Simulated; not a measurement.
Level of theory: DFT PBE, scalar-relativistic, plane waves, PAW. Several structures of Zn2CdN2 were relaxed, and the powder pattern of one of them was computed from 10° to 70° in 2θ (λ = 1.5406 Å; lines under 1 % are left out).

Cu Kα1 powder pattern (kinematic, no thermal factors).
2θ (°) (relative intensity): 13.05 (1), 26.28 (4), 29.66 (14), 35.19 (100), 39.88 (25), 41.34 (49), 49.65 (3), 56.03 (8), 58.79 (29), 59.89 (15), 66.53 (1), 68.25 (2), 69.39 (11)

Problem. Which structure gives it?
A. Space group P3m1 (No. 156), trigonal, a = 2.951 Å, c = 15.014 Å. Zn on its first site is surrounded by 3 Zn at 2.74 Å and 6 Zn at 2.95 Å; Cd has 6 Cd at 2.95 Å and 3 Zn at 3.04 Å; N on its first site is surrounded by 1 N at 1.10 Å; 2 more sites not described.
B. Space group R-3m (No. 166), trigonal, a = 3.500 Å, c = 20.430 Å. Zn has 3 N at 2.04 Å and 1 N at 2.33 Å; Cd is surrounded by 2 N at 2.09 Å; around N lie 3 Zn at 2.04 Å, 1 Cd at 2.09 Å and 1 Zn at 2.33 Å.
C. Space group Fddd (No. 70), orthorhombic, a = 7.416 Å, b = 7.661 Å, c = 9.272 Å. Zn is surrounded by 4 N at 2.10–2.13 Å, 3 Zn at 2.70–2.78 Å and 2 Cd at 2.82 Å; Cd is surrounded by 2 N at 2.21 Å and 4 Zn at 2.82 Å; N has 4 Zn at 2.10–2.13 Å and 1 Cd at 2.21 Å.
D. Space group I4/mmm (No. 139), tetragonal, a = 3.086 Å, c = 13.553 Å. Zn is surrounded by 5 N at 2.20–2.24 Å; Cd is surrounded by 2 N at 2.13 Å; N is surrounded by 1 Cd at 2.13 Å and 5 Zn at 2.20–2.24 Å.

Solution. D. Its strongest line, at 2θ = 35.19°, has d = λ/(2 sin θ) = 2.548 Å and is the (1 0 3) reflection of the conventional I4/mmm cell with a = 3.086 Å, c = 13.553 Å. The others have their strongest lines at 39.6° (A); 29.8° (B); 33.5° (C).

The cells needn't be stable.
